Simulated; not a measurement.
A 6-atom cell of ZrTiO4 built on the anatase structure (relaxed group I-4m2): an output whose functional has been blanked. The geometry is the r2SCAN minimum.

```yaml
crystal:
  lattice:
    - [-1.94772, 1.94772, 5.08570]
    - [1.94772, -1.94772, 5.08570]
    - [1.94772, 1.94772, -5.08570]
  atoms:
    - { symbol: Ti, position: [0.00000, 0.00000, 0.00000] }
    - { symbol: Zr, position: [0.75000, 0.25000, 0.50000] }
    - { symbol: O, position: [0.96404, 0.46404, 0.50000] }
    - { symbol: O, position: [0.19347, 0.19347, 0.00000] }
    - { symbol: O, position: [0.53596, 0.03596, 0.50000] }
    - { symbol: O, position: [0.80653, 0.80653, 0.00000] }
```

```
Crystal: 6 atoms, lattice volume = 77.172 Å³
Basis set: ecut = 420 eV, 1549 PW (Γ)
Bands: 58, of which v1, the nominal top of the filled ones, is band 48 counted from 1 (47 counted from 0)
Symmetry: 8 space group operations + 8 with time reversal
Magnetic group: BNS 119.316 (UNI 976)
k-points: 102 of 1000 (time reversal used)
SCF converged after 10 iterations
Magnetization: |M| = 0.0000 μB,  M = (+0.0000, +0.0000, +0.0000) μB
Free energy (F): -8963.505483 eV
Fermi energy:    7.426415 eV
--- Per-component energies (eV) ---
  E_band       = -391.989578
  E_kinetic    = 1310.575300
  E_local      = -3470.767862
  E_nonlocal   = 269.696708
  E_hartree    = 1290.077033
  E_xc         = -557.597364
  E_vxc        = -693.704930
  E_paw        = -4630.803352
  E_vpaw       = -387.950869
  E_ewald      = -3174.696028
--- Forces (eV/Å), atoms counted from 1 ---
  atom   1  Ti      0.00000      0.00000      0.00000
  atom   2  Zr      0.00000      0.00000      0.00000
  atom   3  O       0.00000      0.00000      0.02882
  atom   4  O       0.00000      0.00000      0.11733
  atom   5  O       0.00000      0.00000    -0.02882
  atom   6  O       0.00000      0.00000    -0.11733
--- Stress (GPa, compression-positive) ---
        3.445910       0.000000       0.000000
        0.000000       3.445910       0.000000
        0.000000       0.000000       3.847787
  P = ⅓ Tr σ = 3.5799 GPa (35.799 kbar)
--- Band table (eV; the first three rows and the last of 102) ---
  k-point 0: bands = […, 6.4420, 6.4420, 6.4446, 6.4446, 6.9546, 6.9546, 6.9699, 6.9699, 9.6849, 9.6849, 11.0434, 11.0434, 11.0523, 11.0523, …]
  k-point 1: bands = […, 6.2311, 6.2338, 6.4904, 6.5089, 6.5836, 6.5868, 7.0265, 7.0327, 9.9942, 10.0011, 10.7979, 10.8081, 10.8606, 10.8633, …]
  k-point 2: bands = […, 5.8383, 5.8413, 5.9745, 5.9769, 6.6605, 6.6803, 7.1734, 7.1751, 10.4240, 10.4474, 10.6066, 10.6167, 10.8271, 10.8381, …]
  k-point 101: bands = […, 6.2276, 6.2276, 6.3215, 6.3215, 7.2110, 7.2110, 7.2130, 7.2130, 9.7660, 9.7660, 11.0097, 11.0097, 11.0237, 11.0237, …]
```

The file bands.tsv (bands near the Fermi energy, numbered from 0, rounded):
```tsv
# k_distance	band_38	band_39	band_40	band_41	band_42	band_43	band_44	band_45	band_46	band_47	band_48	band_49	band_50	band_51	band_52	band_53	band_54	band_55
# fermi_ev = 7.426415
# [0, 0, 0] at k_distance = 0.000000
# [0, 0, 0.5] at k_distance = 1.140537
# [0.25, 0.25, 0.25] at k_distance = 1.449402
# [0, 0.5, 0] at k_distance = 2.255883
# [0.5, 0.5, -0.5] at k_distance = 3.119486
# [0.2866681612, 0.7133318388, -0.2866681612] at k_distance = 3.807678
# [-0.2866681612, 0.2866681612, 0.2866681612] at k_distance = 4.469161
# [-0.0733363223, 0.0733363223, 0.5] at k_distance = 5.157354
# [0.5, 0.5, -0.0733363223] at k_distance = 5.818837
# levels_relative_to = fermi_ev
0.000	-1.043	-1.043	-0.984	-0.984	-0.982	-0.982	-0.472	-0.472	-0.457	-0.457	2.259	2.259	3.617	3.617	3.626	3.626	4.092	4.092
1.141	-2.318	-2.318	-2.109	-2.109	-2.059	-2.059	-0.585	-0.585	0.000	0.000	3.324	3.324	3.637	3.637	4.070	4.070	4.870	4.870
1.449	-2.684	-2.676	-1.901	-1.884	-1.342	-1.339	-0.978	-0.977	-0.071	-0.070	3.452	3.467	3.511	3.533	4.188	4.195	4.488	4.529
2.256	-1.888	-1.888	-1.731	-1.731	-1.038	-1.038	-0.863	-0.863	-0.780	-0.780	3.279	3.279	3.519	3.519	3.717	3.717	4.572	4.572
3.119	-1.237	-1.237	-1.199	-1.199	-1.105	-1.105	-0.215	-0.215	-0.213	-0.213	2.340	2.340	3.583	3.583	3.597	3.597	3.969	3.969
3.808	-1.739	-1.739	-1.354	-1.340	-1.148	-1.136	-0.853	-0.836	-0.814	-0.811	3.271	3.283	3.475	3.485	3.658	3.671	4.614	4.636
4.469	-1.739	-1.739	-1.354	-1.340	-1.148	-1.136	-0.853	-0.836	-0.814	-0.811	3.271	3.283	3.475	3.485	3.658	3.671	4.614	4.636
5.157	-2.576	-2.562	-2.031	-2.019	-1.787	-1.777	-0.592	-0.591	-0.036	-0.034	3.283	3.287	3.582	3.591	4.036	4.040	4.846	4.879
5.819	-2.576	-2.562	-2.031	-2.019	-1.787	-1.777	-0.592	-0.591	-0.036	-0.034	3.283	3.287	3.582	3.591	4.036	4.040	4.846	4.879
```
In order the rows are Γ, X, P, N, M, S, S₀, R, G.

Problem. Which level of theory was used?
A. PBE
B. PBE+SOC
C. r2SCAN+SOC
D. HSE06+SOC

Solution. B. PBE+SOC. There is no exchange loop, so no exact exchange. The compression on the r2SCAN cell fits PBE, which tends to larger cells. Each band holds one electron and the count is doubled, so the run is non-collinear with spin-orbit coupling. With PBE+SOC the valence top lies at X and the conduction bottom at Γ, 2.26 eV higher; the smallest vertical gap, at M, is 2.55 eV. The log narrows the family; the member has to be judged from the numbers.

Run as `dft run input.yaml --threads 4 --pin off --max-ram 6451MiB --backend cpu --events-out ev --progress --plain --runs-dir out`. It took 50 s on 4 threads of Arm Neoverse V2 (shared host), load about 0.3 per core; peak host memory 1.3 GiB.

These are computed values for a non-magnetic cell that may be hypothetical; none is a measurement.
